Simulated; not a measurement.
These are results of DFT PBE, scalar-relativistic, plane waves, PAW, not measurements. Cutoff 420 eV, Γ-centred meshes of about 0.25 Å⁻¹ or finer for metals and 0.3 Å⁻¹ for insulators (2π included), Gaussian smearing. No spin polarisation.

Relaxed structures of KPd2Se2I, with energies over the first row. Coordination counts I or Se atoms around K and Pd (for each partner element, those within 1.25 times its shortest distance or 1.15 times the sum of covalent radii, where it is the nearest in units of that sum or under 1.3; a plus sign parts groups by distance over the sum of covalent radii; a slash parts the counts of unlike sites).

| # | form | sites | V (Å³/atom) | coordination | ΔE (meV/atom) |
| --- | --- | --- | --- | --- | --- |
| 1 | I4/mmm | K 2a; Pd 4e; Se 4d; I 2b | 28.7 | K 4, Pd 5 | 0 |
| 2 | P4mm | K 1b; Pd 1b, 1a; Se 2c; I 1a | 29.7 | K 4+4, Pd 4/5 | 28 |
| 3 | Cmmm | K 2b; Pd 4f; Se 4i; I 2d | 32.8 | K 4, Pd 4 | 40 |
| 4 | P3m1 | K 1a; Pd 1b, 1a; Se 1c, 1b; I 1c | 26.3 | K 6, Pd 3/4 | 128 |
| 5 | P-3m1 | K 1b; Pd 2d; Se 2d; I 1a | 24.5 | K 6, Pd 6 | 140 |

A further structure, relaxed alike:

```cif
data_structure
_symmetry_space_group_name_H-M 'I4/mmm'
_symmetry_Int_Tables_number 139
_cell_length_a 4.7553
_cell_length_b 4.7553
_cell_length_c 21.0760
_cell_angle_alpha 90.000
_cell_angle_beta 90.000
_cell_angle_gamma 90.000
_cell_volume 476.59
loop_
_atom_site_label
_atom_site_type_symbol
_atom_site_symmetry_multiplicity
_atom_site_Wyckoff_symbol
_atom_site_fract_x
_atom_site_fract_y
_atom_site_fract_z
_atom_site_occupancy
K1 K 2 b 0.50000 0.50000 0.00000 1
Pd1 Pd 4 d 0.50000 0.00000 0.25000 1
Se1 Se 4 e 0.50000 0.50000 0.28799 1
I1 I 2 a 0.00000 0.00000 0.00000 1
```

Task: Where does it fall in the ranking, and at what energy?

Result: It falls between rows 3 and 4, 55 meV/atom above row 1, with space group I4/mmm (No. 139) and 39.7 Å³/atom. Counting I or Se atoms around K and Pd, this cell has K 4, Pd 4 and row 1 has K 4, Pd 5. Around K lie 4 I at 3.36 Å; Pd is surrounded by 4 Se at 2.51 Å; Se is surrounded by 4 Pd at 2.51 Å; I is surrounded by 4 K at 3.36 Å.

The k mesh leaves some 4 meV/atom of noise in the energy of each metallic cell. Weakly bound directions are ill-defined at this level, which has no dispersion term (Cmmm, I4/mmm at 39.7 Å³/atom, P3m1), and this can change margins and order among such cells. These runs have no spin–orbit coupling, which can matter for I. Trial moments fell under 0.15 μB along the way in I4/mmm, P4mm, Cmmm, P3m1 and P-3m1; another start might hold them. With atoms moved at random, row 1 (by 17 meV/atom) fell into a lower structure. Row 2, row 3, row 4, row 5 and the further cell had no clear such test and can be saddle points.

Wall time of the runs, where recorded: PBE single point (12 runs, 6 atoms), 19 to 44 s each on one thread; PBE cell relaxation (6 runs, 6 atoms), 56 s to 8.5 min each on one thread; PBE phonon run, 8.5 min on 3 threads. They ran on Intel Xeon 6975P-C (Granite Rapids). Launch command of the longest: `dft run input.yaml --threads 3 --pin off --max-ram 7680MiB --backend cpu --events-out ev --progress --plain --runs-dir out`. Each time covers all that its run computed. The hosts were shared, so the times are rough. The program was a development build.
